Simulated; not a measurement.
Computed with DFT PBE, scalar-relativistic, plane waves, PAW. All cells share a 420 eV cutoff and Γ-centred k meshes spaced at most about 0.3 Å⁻¹ (about 0.25 or finer for metals, 2π included). No spin polarisation in the final relaxations.

All energies are static (0 K, no zero-point motion). All come from trial cells, and lower structures may exist.

Task: Order these relaxed structures of Bi4O by energy, lowest first, with the energy over the lowest of them.
A. Space group I4/mmm (No. 139), tetragonal, a = 8.592 Å, c = 4.173 Å. Bi has 1 O at 2.48 Å and 7 Bi at 3.31–3.63 Å; around O lie 4 Bi at 2.48 Å.
B. Space group I-43m (No. 217), cubic, a = 6.602 Å. Bi is surrounded by 1 O at 2.42 Å, 1 O at 3.30 Å, 6 Bi at 3.38 Å and 3 Bi at 3.95 Å; around O lie 4 Bi at 2.42 Å.
C. Space group R-3m (No. 166), trigonal, a = 7.098 Å, c = 9.037 Å. Bi on a site of symmetry 2/m is surrounded by 2 O at 2.54 Å and 12 Bi at 3.55–3.64 Å; Bi on a site of symmetry -3m has 12 Bi at 3.55–3.64 Å; O is surrounded by 6 Bi at 2.54 Å.
D. Space group Pm-3m (No. 221), cubic, a = 5.079 Å. Around Bi on a site of symmetry 4/mmm lie 2 O at 2.54 Å and 12 Bi at 3.59 Å; Bi on a site of symmetry m-3m has 12 Bi at 3.59 Å; O is surrounded by 6 Bi at 2.54 Å.

Result: D (0 meV/atom), C (12 meV/atom), A (30 meV/atom), B (46 meV/atom). Forms: D Pm-3m; C R-3m; A I4/mmm; B I-43m. Counting Bi atoms around O (those within 1.25 times the shortest such distance or 1.15 times the sum of covalent radii, 1.27 where that leaves under three; the shortest distance is added where it exceeds 1.18 times the sum of covalent radii): D has O 6 from 2.5 Å; C has O 6 from 2.5 Å; A has O 4; B has O 4.

For metals, differences of a few meV/atom aren't resolved. Spin–orbit coupling, which can matter for Bi, is left out. Cells relaxed within their symmetry can be saddle points. Some types were kept out of the candidates beforehand, so the set may lack a known form.

Cost: 4 of the runs behind this (PBE cell relaxation; inputs of 5 atoms) took 84 s to 5.7 min of wall time each, on one thread of Intel Xeon at 2.5 GHz (Skylake/Cascade Lake). Launch command: `dft run input.yaml --threads 1 --pin off --max-ram 2560MiB --backend cpu --events-out ev --progress --plain --runs-dir out`. The hosts were shared, so the times are rough. The program was a development build.
